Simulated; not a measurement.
# Formation energy of ThS in the PtS-type structure

Level of theory: DFT, PBEsol, scalar-relativistic, no spin polarisation; plane waves to 420 eV with PAW datasets, Γ-centred 8×8×6 mesh, 0.05 eV Gaussian smearing. The datasets are the program's generated set soft_2.

This is a trial structure; measured cells of the compound in the Crystallography Open Database are in space group Fm-3m (rock salt).

Symmetry: P4_2/mmc, No. 131, tetragonal system. Conventional cell: a = 4.277 Å, b = 4.277 Å, c = 6.758 Å, α = 90.00°, β = 90.00°, γ = 90.00°. Th (site symmetry mmm) is surrounded by 4 S at 2.73 Å. S (site symmetry -4m2) is surrounded by 4 Th at 2.73 Å. (Neighbours are counted to 15 % beyond the shortest distance.)

The elements were computed in their standard states with the same datasets, cutoff and functional (metals past bismuth relaxed, though not below 94.5 % of their measured volumes, the rest of the way estimated from pressure and bulk modulus). Absolute energies hang on the potentials; compare differences alone.

Energy of the relaxed cell (4 atoms, smearing extrapolated to zero): -27886.526 eV. Elements, in eV/atom: Th -13056.138, S -884.892.

Q: What is the formation energy?

A: [-27886.526 − (2 × -13056.138 + 2 × -884.892)] / 4 = -1.12 eV/atom, or -108 kJ per mole of atoms.

The value is for 0 K, without zero-point energy. Uncorrected semilocal values for oxides, chalcogenides and halides often miss by tenths of an eV an atom. A negative value shows stability against the elements alone, not against other compounds or structures.

A formal count (Th⁴⁺, S²⁻) leaves 2 electrons a formula unit beyond the anions' closed shells. They go into the bands above the anion p states, which fits the metal found.

For elements this heavy, spin–orbit coupling would shift levels and gaps; it isn't included here.

Wall-clock times with 4 atoms in the input, where recorded: PBEsol fixed-volume relaxation (4 runs), 8.7 to 30 s each; PBEsol single point, 14 s. They ran on 4 threads (processor not recorded). Launch command: `dft run input.yaml --threads 4 --pin off --max-ram 4096MiB --backend cpu --events-out ev --progress --plain --runs-dir out`. Each time covers all that its run computed. The program was a development build.
